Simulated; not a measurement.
## Forms of Zn3O: one energy to predict

Theory: DFT PBE, scalar-relativistic, plane waves, PAW. Settings: cutoff 420 eV, Γ-centred meshes spaced at most about 0.3 Å⁻¹, and about 0.25 Å⁻¹ or finer for metals (2π included), Gaussian smearing. No spin polarisation.

Temperature and zero-point effects are left out. Rows are sorted by volume; energies count from the lowest form computed. Coordination counts Zn atoms around O (those within 1.25 times the shortest such distance or 1.15 times the sum of covalent radii; the shortest distance is added where it is long for a bond). The table shows 6 of 7 forms computed.

```csv
row,form,source,atoms,coordination,V (Å³/atom),gap on mesh (eV),ΔE (meV/atom)
1,P-3m1,invented,4,O 6,13.2,0,68
2,R-3,invented,8,O 6,13.2,0,?
3,P-31m,invented,8,O 6,13.4,0,120
4,Pm-3m,invented,4,O 12 from 2.7 Å,13.4,0,608
5,P3m1,invented,4,O 4,14.3,0,0
6,Cmcm,invented,8,O 5,14.6,0,81
```

The cell of row 2:

```
Zn O
1.0
     2.56203    1.47919    4.65578
    -2.56203    1.47919    4.65578
     0.00000   -2.95838    4.65578
Zn O
6 2
Direct
  0.60165 0.89675 0.27762
  0.89675 0.27762 0.60165
  0.27762 0.60165 0.89675
  0.39835 0.10325 0.72238
  0.10325 0.72238 0.39835
  0.72238 0.39835 0.10325
  0.17391 0.17391 0.17391
  0.82609 0.82609 0.82609
```

Q: Estimate the missing energy, and say where the row ranks.

A: 105 meV/atom, which puts it above row 6 and below row 3. Counting Zn atoms around O, row 2 has O 6 and the lowest form (row 5) has O 4.

An observed structure of this formula, if there is one, may be missing.

For metals, differences of a few meV/atom aren't resolved. Cells relaxed within their symmetry can be saddle points. Some candidate types were left out of the draw beforehand, so a known form may be missing.
